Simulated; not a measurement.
The computed numbers are results of PBE, scalar-relativistic (no spin polarisation) in a plane-wave PAW code at 420 eV, Γ-centred 12×12×10 mesh, 0.05 eV Gaussian smearing; PAW files: the program's generated set soft_2.

A crystal of composition XB2, relaxed at this level of theory, gives this pattern between 10° and 80°.

Cu Kα1 powder pattern (kinematic, no thermal factors).
2θ (°) (relative intensity): 25.12 (35), 32.58 (70), 41.58 (100), 51.55 (10), 58.14 (20), 62.33 (22), 64.32 (17), 68.25 (8), 73.98 (17)

Task: Which lattice and cell does the pattern come from?

Result: Hexagonal, space group P6/mmm (No. 191), a = 3.171 Å, b = 3.171 Å, c = 3.543 Å, α = 90.00°, β = 90.00°, γ = 120.00°. The line positions fix the lattice at most, not the space group, and lines under 1 % of the strongest aren't listed; this is the group of the computed cell.

A compound XB2 has these computed properties.

| Item | Value |
| --- | --- |
| Band gap | zero (metallic) |
| Density of states at the Fermi level | about 0.07 states/(eV·atom) (so small a value isn't resolved on this mesh) |
| Bader charges | X 1.56; B -0.78 e |
| Formation energy from the elements (0 K, uncorrected) | -1.02 eV/atom |
| Bulk modulus (Birch–Murnaghan) | 238 GPa |
| Pressure derivative B0′ | 4.0 |

Sites: X on 1a, B on 2d.

Task: Which element is X?
A. Nb
B. Mo
C. Zr
D. Sr

Result: C. X is Zr, so the compound is ZrB2.

The start was a prototype's sites filled with these elements; the Crystallography Open Database holds the compound in this structure.

Wall-clock times with 3 atoms in the input, where recorded: PBE fixed-volume relaxation (7 runs), 6.7 to 11 s each; PBE single point, 20 s. They ran on 2 threads of Arm Neoverse N1. Launch command: `dft run input.yaml --threads 2 --pin off --max-ram 2662MiB --backend cpu --events-out ev --progress --plain --runs-dir out`. This isn't a like-for-like benchmark. The hosts were shared, and the program was a development build.
